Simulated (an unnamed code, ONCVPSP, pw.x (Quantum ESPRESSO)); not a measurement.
**From atom to crystal: ONCV potential for Cl (Z = 17)**

ONCVPSP 4.0.1 input, shortened (lines: element, Z, core and valence counts, functional; n l f; lmax; l rc ep ncon nbas qcut; lloc lpopt rc5 dvloc0; l nproj debl; icmod fcfact rcfact), PBE, scalar-relativistic:

```
  Cl 17.00    3    2        4      upf
    1    0    2.00
    2    0    2.00
    2    1    6.00
    3    0    2.00
    3    1    5.00
    2
    0    1.25    0.00    4    8    6.40
    1    1.30    0.00    4    7    6.30
    2    1.25    0.20    3    6    7.90
    0    5    1.25    0.00
    0    0    3.20
    1    1    3.90
    2    2    1.90
    3    5.50    1.10
```

Crystal test: diamond Cl in pw.x 7.5, no spin, 8³ k-points, Fermi–Dirac smearing 0.01 Ry, cutoffs 50/200 Ry. The reference is all-electron LAPW (unnamed code) with the same functional, mesh and smearing; V0 and B0 come from Birch–Murnaghan fits to the pressures at five volumes. Errors are pseudo minus all-electron; Δ is the rms difference of the E(V) curves that follow from these fits, minima aligned, over ±6 % about the mean V0. Mesh and smearing are coarse, so the numbers serve the comparison and aren't converged zero-temperature values; the lattice is a test structure that the element need not adopt.

```json
{"V (Å³/atom)": "32.884", "P all-electron (GPa)": "0.86", "P pseudo (GPa)": "0.82"}
{"V (Å³/atom)": "33.750", "P all-electron (GPa)": "0.36", "P pseudo (GPa)": "0.33"}
{"V (Å³/atom)": "34.615", "P all-electron (GPa)": "-0.07", "P pseudo (GPa)": "-0.09"}
{"V (Å³/atom)": "35.480", "P all-electron (GPa)": "-0.43", "P pseudo (GPa)": "-0.46"}
{"V (Å³/atom)": "36.346", "P all-electron (GPa)": "-0.75", "P pseudo (GPa)": "-0.77"}
```

All-electron: a0 = 6.509 Å (V0 = 34.47 Å³/atom), B0 = 16.1 GPa.

Pseudopotential: mean pressure error (GPa): -0.03; a0 (Å): 6.505; a0 error (%): -0.05; B0 error (%): +0.3; Δ (meV/atom): 0.2.

Q: At the middle volume, how do free energy and pressure move when the wave cutoff is lowered (ecutrho kept at four times it)?

A:

| cutoff (Ry) | shift of F (meV/atom) | shift of P (GPa) |
| --- | --- | --- |
| 22 | +1156.2 | -14.72 |
| 30 | +207.9 | -4.54 |
| 40 | +11.2 | -0.47 |

Input at the middle volume:

```
&control
  calculation='scf', prefix='x', pseudo_dir='./', outdir='./tmp', tstress=.true., disk_io='none'
/
&system
  ibrav=0, nat=2, ntyp=1, ecutwfc=50, ecutrho=200, nbnd=15,
  occupations='smearing', smearing='fd', degauss=0.01
/
&electrons
  conv_thr=1e-09, mixing_beta=0.4, electron_maxstep=70
/
ATOMIC_SPECIES
Cl 1.0 Cl.UPF
CELL_PARAMETERS angstrom
  0.00000000 3.25902815 3.25902815
  3.25902815 0.00000000 3.25902815
  3.25902815 3.25902815 0.00000000
ATOMIC_POSITIONS crystal
Cl 0.0000 0.0000 0.0000
Cl 0.2500 0.2500 0.2500
K_POINTS automatic
8 8 8 0 0 0
```

```bash
pw.x < Cl.scf.in > Cl.scf.out
```

Lines of the output:

```
Message from routine setup:
     using ibrav=0 with symmetry is DISCOURAGED, use correct ibrav instead
     lattice parameter (alat)  =       8.7097  a.u.
     unit-cell volume          =     467.1872 (a.u.)^3
     number of electrons       =        14.00
     number of Kohn-Sham states=           15
     kinetic-energy cutoff     =      50.0000  Ry
     charge density cutoff     =     200.0000  Ry
     scf convergence threshold =      1.0E-09
     Exchange-correlation= PBE
     number of k points=    29  Fermi-Dirac smearing, width (Ry)=  0.0100
     iteration #  1     ecut=    50.00 Ry     beta= 0.40
     c_bands:  1 eigenvalues not converged
     c_bands:  1 eigenvalues not converged
     c_bands:  1 eigenvalues not converged
     c_bands:  1 eigenvalues not converged
     c_bands:  1 eigenvalues not converged
     total energy              =     -62.23950371 Ry
     estimated scf accuracy    <       0.00025237 Ry
     iteration #  2     ecut=    50.00 Ry     beta= 0.40
     total energy              =     -62.23954872 Ry
     estimated scf accuracy    <       0.00008192 Ry
     iteration #  3     ecut=    50.00 Ry     beta= 0.40
     total energy              =     -62.23955497 Ry
     estimated scf accuracy    <       0.00000213 Ry
     iteration #  4     ecut=    50.00 Ry     beta= 0.40
     total energy              =     -62.23955559 Ry
     estimated scf accuracy    <       0.00000007 Ry
     iteration #  5     ecut=    50.00 Ry     beta= 0.40
     the Fermi energy is    -0.6483 ev
!    total energy              =     -62.23955562 Ry
     estimated scf accuracy    <          7.7E-10 Ry
     smearing contrib. (-TS)   =      -0.01980997 Ry
     The total energy is F=E-TS. E is the sum of the following terms:
     one-electron contribution =     -19.44010523 Ry
     hartree contribution      =      14.12898701 Ry
     xc contribution           =     -14.04984831 Ry
     ewald contribution        =     -42.85877912 Ry
     convergence has been achieved in   5 iterations
          total   stress  (Ry/bohr**3)                   (kbar)     P=       -0.93
     Message from routine punch:
     Nothing written, as per user request (disk_io='none')
```

The 8 pw.x runs together took about 66 s on one core of a shared server CPU.
